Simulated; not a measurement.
# 2H-MoS2 monolayer in a perpendicular field, part 2 of 3

Aim: how the 2H-MoS2 monolayer screens a field along its normal, and what the field does to its bands. A positive field points along +c.

Plane-wave DFT, PBE-D3(BJ), built-in PAW (the session's first sound run).

So far. Step 2 (Relaxing the slab): The lattice constant a goes from 3.180 to 3.154 Å.

## (3) Atoms held, field 0

A sawtooth potential applies the field, turning back in the middle of the vacuum. With the dipole correction the typed value is the field outside the slab. The induced dipole is small, so the SCF threshold is tight.

The cell differs from the one that the last finished run ended in (c 30.325 → 21.135 Å).

input.yaml

```yaml
crystal:
  lattice:
    - [3.1539532935, 0.0, 0.0]
    - [-1.5769766467, 2.7314036745, 0.0]
    - [0.0, 0.0, 21.1349297994]
  atoms:
    - { symbol: S, position: [0.3333333333, 0.6666666667, 0.4258353392] }
    - { symbol: Mo, position: [0.0, 0.0, 0.5] }
    - { symbol: S, position: [0.3333333333, 0.6666666667, 0.5741646608] }
kpoints:
  mp_grid: { grid: [18, 18, 1] }
  band_path:
    path: [[0, 0, 0], [0.5, 0, 0], [0.33333333, 0.33333333, 0], [0, 0, 0]]
    npoints: 16
hamiltonian:
  xc: pbe
  dispersion: d3bj
scf:
  occupations: { method: fermi_dirac, width: 0.05 }
  convergence: { dr2_threshold: 1.0e-10 }
efield:
  axis: 3
  dipole_correction: true
  ramp_position: 0.97
  ramp_width: 0.06
  amplitude: 0
output:
  dos: { projected: true, e_range: [-6, 5] }
  bader: true
  write_potential: true
  write_density: true
  volumetric_format: npy
  elf: true
```

Command:

```console
> dft run input.yaml --threads 2 --pin off --max-ram 3072MiB --backend cpu --events-out ev --progress --plain --runs-dir out
```

Numbers of over 12 decimals in the logs are rounded to 6 here.

What it wrote:

```text
[...]
Crystal: 3 atoms, lattice volume = 182.071 Å³
Basis set: ecut = 420 eV, 3503 PW (Γ)
Bands: 17, of which v1, the nominal top of the filled ones, is band 13 counted from 1 (12 counted from 0)
Symmetry: 6 space group operations
k-points: 37 of 324 (time reversal used)
[...]
SCF iter   1: F=—  HF=-6763.757428 eV  |F-HF|=—  |Δ(HF+E_count)|=         —  Δρ=3.04e-3  dr2=6.19e-3  ethr=1.77e-3  p=0.000 e·Å  D=1.77e-14 V/Å  ΔV_dip=-0.00 eV  dr2_dipole=1.33e-8  V_vac-E_F(+/−)=5.21/5.21 eV  ⟨swp⟩=9.8  Hψ=4558  notcnv=0
efield: sawtooth ramp at fractional position 0.9700 (set: `efield.ramp_position`, or a place that a band, a saddle search or an elastic batch's reference lends), width 0.0600; the density the first Hamiltonian is built on has a dipole p = 0.000 e·Å; the dipole correction subtracts the counter field D = 1.77e-14 V/Å, which shifts the + side's vacuum level by -0.00 eV against the − side's; the planar-averaged density in the ramp window peaks in size at 2.1e-5 e/Å³
[...]
SCF iter   2: F=—  HF=-6763.764105 eV  |F-HF|=—  |Δ(HF+E_count)|=   6.68e-3  Δρ=2.09e-3  dr2=1.34e-2  ethr=2.38e-5  p=-0.000 e·Å  D=-8.14e-5 V/Å  ΔV_dip=0.00 eV  dr2_dipole=2.79e-7  V_vac-E_F(+/−)=5.01/5.01 eV  ⟨swp⟩=2.4  Hψ=1575  notcnv=0
[...]
SCF iter  10: F=-6763.765246 eV  HF=-6763.765246 eV  |F-HF|=4.77e-10  |Δ(HF+E_count)|=   7.68e-9  Δρ=2.33e-7  dr2=8.62e-11  ethr=1.00e-12  p=-0.000 e·Å  D=-1.05e-6 V/Å  ΔV_dip=0.00 eV  dr2_dipole=3.85e-12  V_vac-E_F(+/−)=5.02/5.02 eV  ⟨swp⟩=2.4  Hψ=2464  notcnv=0
SCF 1 converged in 10 iterations: F = -6763.765246 eV  dr2 = 8.62e-11
[...]
NSCF: frozen V_eff on 49 k-points
efield: sawtooth ramp at fractional position 0.9700 (kept from the solve that this one continues, or follows in the run), width 0.0600; the density the first Hamiltonian is built on has a dipole p = -0.000 e·Å; the dipole correction subtracts the counter field D = -1.05e-6 V/Å, which shifts the + side's vacuum level by +0.00 eV against the − side's; the planar-averaged density in the ramp window peaks in size at 2.1e-6 e/Å³
WARN: The output density's exchange-correlation potential varies sharply where the density is thin. Do not read a vacuum level from v_tot or v_xc, or from such a field of the output density. On a cell that repeats whose density bears no net charge and no dipole along the vacuum's axis use v_es (v_loc + v_h of the components); under efield.dipole_correction with no amplitude use v_es + v_field, which holds any externa [...]
SCF converged after 10 iterations
Free energy (F): -6763.765246 eV
[...]
Internal energy: -6763.765246 eV  (E = F + TS)
E sigma→0 (E₀):  -6763.765246 eV
Fermi energy:    -0.273514 eV
Dipole field:    D = 0.000002 V/Å  (p = 0.000002 e·Å, saw-weighted, corrected)
Work function:   Φ+ = 5.0233 eV   Φ− = 5.0233 eV
Levels:          The Fermi level and band energies are counted from a zero that moves with the ramp; work functions are not
[...]
--- Band table (eV; the first three rows and the last of 37) ---
  k-point 0: bands = [... 9 lower, -3.0232, -2.6187, -2.6187, -1.2521, 1.6692, 1.6692, 1.9055, 1.9055]
  k-point 1: bands = [... 9 lower, -3.2757, -2.6967, -2.4366, -1.2692, 1.5967, 1.7539, 1.7606, 1.8505]
  k-point 2: bands = [... 9 lower, -3.5493, -2.9040, -2.2619, -1.3400, 1.4379, 1.4743, 1.7039, 1.9766]
  k-point 36: bands = [... 9 lower, -4.7213, -4.0879, -3.3695, -1.1705, 0.6066, 1.8655, 2.4458, 3.8331]
--- Bader charges: 3 sites ---
  site symbol  charge [e]  shift [e]
     0      S     -0.6153     0.0010
     1     Mo      1.2305     0.0020
     2      S     -0.6152     0.0010
  estimated error of the sums over rays = 3.9e-4 e
```

Run time: 32 s. Hardware: 2 threads of Arm Neoverse N1, shared host; peak memory 0.45 GiB.

In the SCF lines HF is the Harris–Foulkes energy and dr2 the Hartree energy of the density residual, in eV; the loop may stop once dr2 is under the threshold and the program's other checks hold. Hψ counts applications of the Hamiltonian.

This step gave:

```yaml
dipole_along_the_normal: 1.73e-6 e·Å
gap_along_the_path: 1.777 eV
smallest_direct_gap_along_the_path: 1.777 eV
ionisation_energy_upper_face: 5.920 eV
electron_affinity_upper_face: 4.143 eV
gap_the_smaller_of_path_and_mesh: 1.777 eV
```

Running mean over a fixed 2.8 Å (it still follows the layers) of the planar mean; the ramp of the sawtooth is left out. The electron's electrostatic potential energy less the Fermi level by z:

| z (Å) | electron's electrostatic potential energy less the Fermi level (eV) |
| --- | --- |
| 3.0 | 5.02 |
| 3.5 | 5.02 |
| 4.0 | 5.02 |
| 4.5 | 5.02 |
| 5.0 | 5.02 |
| 5.5 | 5.01 |
| 6.0 | 4.99 |
| 6.5 | 4.84 |
| 7.0 | 4.13 |
| 7.5 | 2.12 |
| 8.0 | -0.330 |
| 8.5 | -2.59 |
| 9.0 | -5.99 |
| 9.5 | -9.95 |
| 10.0 | -11.6 |
| 10.5 | -11.6 |
| 11.0 | -11.6 |
| 11.5 | -10.7 |
| 12.0 | -7.11 |
| 12.5 | -3.34 |
| 13.0 | -0.954 |
| 13.5 | 1.46 |
| 14.0 | 3.70 |
| 14.5 | 4.74 |
| 15.0 | 4.97 |
| 15.5 | 5.01 |
| 16.0 | 5.02 |
| 16.5 | 5.02 |
| 17.0 | 5.02 |
| 17.5 | 5.02 |
| 18.0 | 5.02 |

The density of states has structure finer than the step of the table below, so its rows give means over 0.25 eV, whole bins alone (the curve runs from -6 to 1.8 eV). Peaks (eV: height): -4.810: 6.59, -4.180: 5.43, -4.070: 7.69, -2.800: 9.11, 1.440: 6.71, 1.610: 6.58, 1.720: 5.84.

Density of states against energy, zero at the Fermi level of the run, which the smearing sets inside the gap; means over each step:

energy (eV), density of states (states/eV a cell) and a bar:
```
    -5.75       1.86 ###########
    -5.50       0.93 ######
    -5.25       0.70 ####
    -5.00       1.90 ############
    -4.75       4.93 ##############################
    -4.50       1.83 ###########
    -4.25       2.67 ################
    -4.00       4.37 ###########################
    -3.75       1.98 ############
    -3.50       1.58 ##########
    -3.25       1.79 ###########
    -3.00       2.12 #############
    -2.75       4.82 #############################
    -2.50       2.45 ###############
    -2.25       2.35 ##############
    -2.00       2.54 ###############
    -1.75       2.60 ################
    -1.50       2.64 ################
    -1.25       1.95 ############
    -1.00       0.96 ######
    -0.75       0.00 
    -0.50       0.00 
    -0.25       0.00 
     0.00       0.00 
     0.25       0.00 
     0.50       0.00 
     0.75       0.00 
     1.00       1.05 ######
     1.25       4.47 ###########################
     1.50       3.77 #######################
```

Projected DOS per atom over height of the atomic layer and energy from the Fermi level. Layers: S Mo S from below.

Ten even steps from '_' (0.00 states/eV) to '@' (2.99 states/eV), each cell a mean:
```
::%%::
::@@::
__..__
______
______
______
______
______
__==__
..**..
::::::
--..--
==::==
::::::
..::..
..::..
==++==
......
++==++
......
..__..
------
```
Columns: height of the atomic layer (Å) from 9 to 12.1; rows upwards: energy from the Fermi level (eV) from -5.96 to 1.78.

The electronic bands at the labelled points (eV, zero at the Fermi level of the run, which the smearing sets inside the gap):

| point | band 10 | band 11 | band 12 | band 13 | band 14 | band 15 | band 16 | band 17 |
| --- | --- | --- | --- | --- | --- | --- | --- | --- |
| Γ | -2.75 | -2.35 | -2.35 | -0.98 | 1.94 | 1.94 | 2.18 | 2.18 |
| halfway | -3.35 | -2.62 | -2.25 | -1.66 | 1.27 | 1.52 | 2.07 | 2.97 |
| M | -4.05 | -2.83 | -1.80 | -1.54 | 1.45 | 1.95 | 3.01 | 3.48 |
| halfway | -4.06 | -3.25 | -2.83 | -1.20 | 1.33 | 2.24 | 2.62 | 3.58 |
| K | -4.45 | -3.81 | -3.10 | -0.90 | 0.88 | 2.14 | 2.72 | 4.11 |
| halfway | -4.11 | -2.83 | -1.94 | -1.69 | 1.03 | 1.64 | 1.83 | 3.35 |
| Γ | -2.75 | -2.35 | -2.35 | -0.98 | 1.94 | 1.94 | 2.18 | 2.18 |

ELF in the ca plane at fractional y = 0.667, with atoms of S within 0.2 Å of it. It is the smooth field of the valence electrons, not physical close to the nuclei.

Values, 5 rows by 16 columns, each cell a mean:
```
0.00 0.00 0.00 0.00 0.00 0.01 0.10 0.26 0.24 0.24 0.26 0.10 0.01 0.00 0.00 0.00
0.00 0.00 0.00 0.00 0.00 0.10 0.46 0.62 0.30 0.30 0.62 0.46 0.10 0.00 0.00 0.00
0.00 0.00 0.00 0.00 0.03 0.44 0.88 0.59 0.48 0.50 0.59 0.88 0.42 0.03 0.00 0.00
0.00 0.00 0.00 0.00 0.04 0.50 0.90 0.40 0.49 0.51 0.40 0.90 0.49 0.04 0.00 0.00
0.00 0.00 0.00 0.00 0.01 0.22 0.70 0.77 0.38 0.39 0.77 0.69 0.21 0.01 0.00 0.00
```
Columns run along c (16.0 Å, from fractional 0.08 to 0.84 of the cell), rows up along a (3.2 Å). Atoms in or near the plane, at fractional coordinates: S at (0.43, 0.33), S at (0.57, 0.33).

Electrostatic potential energy in the ca plane at fractional y = 0.667, with atoms of S within 0.2 Å of it. With pseudopotentials it is smooth inside the atoms' cores, unlike the true potential.

Values in eV, 5 rows by 16 columns, each cell a mean:
```
  5   5   5   5   5   5   4   1 -12 -11   1   4   5   5   5   5
  5   5   5   5   5   5   2  -5  -8  -7  -5   2   5   5   5   5
  5   5   5   5   5   5  -8 -32  -7  -8 -32  -7   5   5   5   5
  5   5   5   5   5   5 -11 -34  -9 -10 -34 -10   5   5   5   5
  5   5   5   5   5   5   0 -15  -6  -6 -15   0   5   5   5   5
```
Columns run along c (16.0 Å, from fractional 0.08 to 0.84 of the cell; values clipped at the 3rd and 97th percentile), rows up along a (3.2 Å). Atoms in or near the plane, at fractional coordinates: S at (0.43, 0.33), S at (0.57, 0.33).

Valence density in the ca plane at fractional y = 0.667, with atoms of S within 0.2 Å of it. It is the smooth field of the valence electrons, not physical close to the nuclei.

Ten even steps from '0' (0.0 e/Å³) to '9' (1.1 e/Å³), each cell a mean:
```
00000000000000000001122476322110000000000000
00000000000000000001122476321100000000000000
00000000000000000013443343344321000000000000
00000000000000000148986322479862000000000000
00000000000000000388487322696695100000000000
00000000000000000388387322695595100000000000
00000000000000000258996322589973100000000000
00000000000000000023544343345421000000000000
```
Columns run along c (16.0 Å, from fractional 0.08 to 0.84 of the cell), rows up along a (3.2 Å). Atoms in or near the plane, at fractional coordinates: S at (0.43, 0.33), S at (0.57, 0.33).

The gap is 1.78 eV, with the valence edge 5.92 eV and the conduction edge 4.14 eV under the upper vacuum level.

## (4) Single point, field 0.03 V/Å

input.yaml, as its differences from that of step 3:

```diff
@@ -25,6 +25,4 @@
   ramp_width: 0.06
-  amplitude: 0
+  amplitude: 0.03
 output:
-  dos: { projected: true, e_range: [-6, 5] }
-  bader: true
   write_potential: true
@@ -32,2 +30 @@
   volumetric_format: npy
-  elf: true
```

What it wrote:

```text
[...]
Crystal: 3 atoms, lattice volume = 182.071 Å³
Basis set: ecut = 420 eV, 3503 PW (Γ)
Bands: 17, of which v1, the nominal top of the filled ones, is band 13 counted from 1 (12 counted from 0)
Symmetry: 6 space group operations
k-points: 37 of 324 (time reversal used)
[...]
--- Band table (eV; the first three rows and the last of 37) ---
  k-point 0: bands = [... 9 lower, -3.0232, -2.6188, -2.6188, -1.2521, 1.6692, 1.6692, 1.9055, 1.9055]
  k-point 1: bands = [... 9 lower, -3.2758, -2.6967, -2.4367, -1.2692, 1.5966, 1.7538, 1.7606, 1.8504]
  k-point 2: bands = [... 9 lower, -3.5493, -2.9041, -2.2619, -1.3401, 1.4377, 1.4744, 1.7039, 1.9765]
  k-point 36: bands = [... 9 lower, -4.7213, -4.0879, -3.3696, -1.1706, 0.6066, 1.8654, 2.4457, 3.8331]
[key lines of the parts left out:]
SCF converged after 13 iterations
Free energy (F): -6763.765356 eV
Fermi energy:    -0.273563 eV
Dipole field:    D = 0.007258 V/Å  (p = 0.007303 e·Å, saw-weighted, corrected)
```

Run time: 20 s. Hardware: 2 threads; peak memory 0.42 GiB.

The dipole is 0.00730 e·Å, and the gap 1.777 eV.

## (5) Single point, field -0.03 V/Å

input.yaml, as its differences from that of step 4:

```diff
@@ -25,3 +25,3 @@
   ramp_width: 0.06
-  amplitude: 0.03
+  amplitude: -0.03
 output:
```

What it wrote:

```text
[...]
Crystal: 3 atoms, lattice volume = 182.071 Å³
Basis set: ecut = 420 eV, 3503 PW (Γ)
Bands: 17, of which v1, the nominal top of the filled ones, is band 13 counted from 1 (12 counted from 0)
Symmetry: 6 space group operations
k-points: 37 of 324 (time reversal used)
[...]
--- Band table (eV; the first three rows and the last of 37) ---
  k-point 0: bands = [... 9 lower, -3.0232, -2.6188, -2.6188, -1.2521, 1.6692, 1.6692, 1.9055, 1.9055]
  k-point 1: bands = [... 9 lower, -3.2758, -2.6967, -2.4367, -1.2692, 1.5966, 1.7538, 1.7606, 1.8504]
  k-point 2: bands = [... 9 lower, -3.5493, -2.9041, -2.2619, -1.3401, 1.4377, 1.4744, 1.7039, 1.9765]
  k-point 36: bands = [... 9 lower, -4.7213, -4.0879, -3.3696, -1.1706, 0.6066, 1.8654, 2.4457, 3.8331]
[key lines of the parts left out:]
SCF converged after 15 iterations
Free energy (F): -6763.765356 eV
Fermi energy:    -0.273565 eV
Dipole field:    D = -0.007257 V/Å  (p = -0.007302 e·Å, saw-weighted, corrected)
```

Wall time 21 s (2 threads); peak memory 0.42 GiB.

The dipole is -0.00730 e·Å, and the gap 1.777 eV.

## (6) Atoms held, field 0.15 V/Å

input.yaml, as its differences from that of step 5:

```diff
@@ -25,3 +25,3 @@
   ramp_width: 0.06
-  amplitude: -0.03
+  amplitude: 0.15
 output:
```

What it wrote:

```text
[...]
Crystal: 3 atoms, lattice volume = 182.071 Å³
Basis set: ecut = 420 eV, 3503 PW (Γ)
Bands: 17, of which v1, the nominal top of the filled ones, is band 13 counted from 1 (12 counted from 0)
Symmetry: 6 space group operations
k-points: 37 of 324 (time reversal used)
[...]
--- Band table (eV; the first three rows and the last of 37) ---
  k-point 0: bands = [... 9 lower, -3.0244, -2.6196, -2.6196, -1.2528, 1.6680, 1.6680, 1.9049, 1.9049]
  k-point 1: bands = [... 9 lower, -3.2768, -2.6976, -2.4377, -1.2699, 1.5952, 1.7523, 1.7601, 1.8503]
  k-point 2: bands = [... 9 lower, -3.5503, -2.9049, -2.2631, -1.3406, 1.4334, 1.4766, 1.7028, 1.9759]
  k-point 36: bands = [... 9 lower, -4.7224, -4.0886, -3.3702, -1.1714, 0.6057, 1.8645, 2.4448, 3.8322]
[key lines of the parts left out:]
SCF converged after 15 iterations
Free energy (F): -6763.767985 eV
Fermi energy:    -0.274427 eV
Dipole field:    D = 0.036294 V/Å  (p = 0.036518 e·Å, saw-weighted, corrected)
```

It took 21 s on 2 threads; peak memory 0.43 GiB.

The dipole is 0.0365 e·Å, and the gap 1.777 eV.

## (7) Single point, field 0.25 V/Å

input.yaml, as its differences from that of step 6:

```diff
@@ -25,3 +25,3 @@
   ramp_width: 0.06
-  amplitude: 0.15
+  amplitude: 0.25
 output:
```

What it wrote:

```text
[...]
Crystal: 3 atoms, lattice volume = 182.071 Å³
Basis set: ecut = 420 eV, 3503 PW (Γ)
Bands: 17, of which v1, the nominal top of the filled ones, is band 13 counted from 1 (12 counted from 0)
Symmetry: 6 space group operations
k-points: 37 of 324 (time reversal used)
[...]
--- Band table (eV; the first three rows and the last of 37) ---
  k-point 0: bands = [... 9 lower, -3.0266, -2.6212, -2.6212, -1.2541, 1.6659, 1.6659, 1.9039, 1.9039]
  k-point 1: bands = [... 9 lower, -3.2787, -2.6992, -2.4397, -1.2711, 1.5926, 1.7494, 1.7592, 1.8500]
  k-point 2: bands = [... 9 lower, -3.5519, -2.9065, -2.2653, -1.3417, 1.4264, 1.4796, 1.7007, 1.9748]
  k-point 36: bands = [... 9 lower, -4.7245, -4.0900, -3.3713, -1.1731, 0.6041, 1.8628, 2.4431, 3.8306]
[key lines of the parts left out:]
SCF converged after 15 iterations
Free energy (F): -6763.772855 eV
Fermi energy:    -0.276030 eV
Dipole field:    D = 0.060504 V/Å  (p = 0.060879 e·Å, saw-weighted, corrected)
```

It took 21 s on 2 threads; peak memory 0.42 GiB; 41 s of CPU time.

The dipole is 0.0609 e·Å, and the gap 1.777 eV.

## (8) Atoms held, field -0.25 V/Å

input.yaml, as its differences from that of step 7:

```diff
@@ -25,4 +25,6 @@
   ramp_width: 0.06
-  amplitude: 0.25
+  amplitude: -0.25
 output:
+  dos: { projected: true, e_range: [-6, 5] }
+  bader: true
   write_potential: true
@@ -30 +32,2 @@
   volumetric_format: npy
+  elf: true
```

What it wrote:

```text
[...]
Crystal: 3 atoms, lattice volume = 182.071 Å³
Basis set: ecut = 420 eV, 3503 PW (Γ)
Bands: 17, of which v1, the nominal top of the filled ones, is band 13 counted from 1 (12 counted from 0)
Symmetry: 6 space group operations
k-points: 37 of 324 (time reversal used)
[...]
k-point 2: bands = [... 9 lower, -3.5519, -2.9065, -2.2653, -1.3417, 1.4264, 1.4796, 1.7007, 1.9748]
  k-point 36: bands = [... 9 lower, -4.7245, -4.0900, -3.3713, -1.1731, 0.6041, 1.8628, 2.4431, 3.8306]
--- Bader charges: 3 sites ---
  site symbol  charge [e]  shift [e]
     0      S     -0.6041     0.0010
     1     Mo      1.2305     0.0020
     2      S     -0.6264     0.0010
  estimated error of the sums over rays = 3.9e-4 e
[key lines of the parts left out:]
SCF converged after 15 iterations
Free energy (F): -6763.772855 eV
Fermi energy:    -0.276028 eV
Dipole field:    D = -0.060502 V/Å  (p = -0.060876 e·Å, saw-weighted, corrected)
```

The job ended after 36 s (2 threads; peak memory 0.43 GiB; 72 s of CPU time).

The dipole is -0.0609 e·Å, and the gap 1.777 eV.

(Part 2 of 3 ends here.)

[Logs are printed without paths, hosts, clocks, repeated set-up lines and the standing remarks that a program may print on its own settings, such as how far it seeks lower states.]

[Hosts, paths, dates, database ids (printed as entryN), source tags and the programs' standing remarks are cut or masked in the printed files.]

[Maps of the electrostatic potential energy from the program leave out the sawtooth potential of an applied field or a dipole correction, so their vacuum need not be flat; planar profiles and work functions include it.]

[The density of states shown here was stored with 400 of the rows of the run's finer table, so its peaks can read low, often by over a quarter, or be missed, and its means over a window can be off by a tenth or more.]
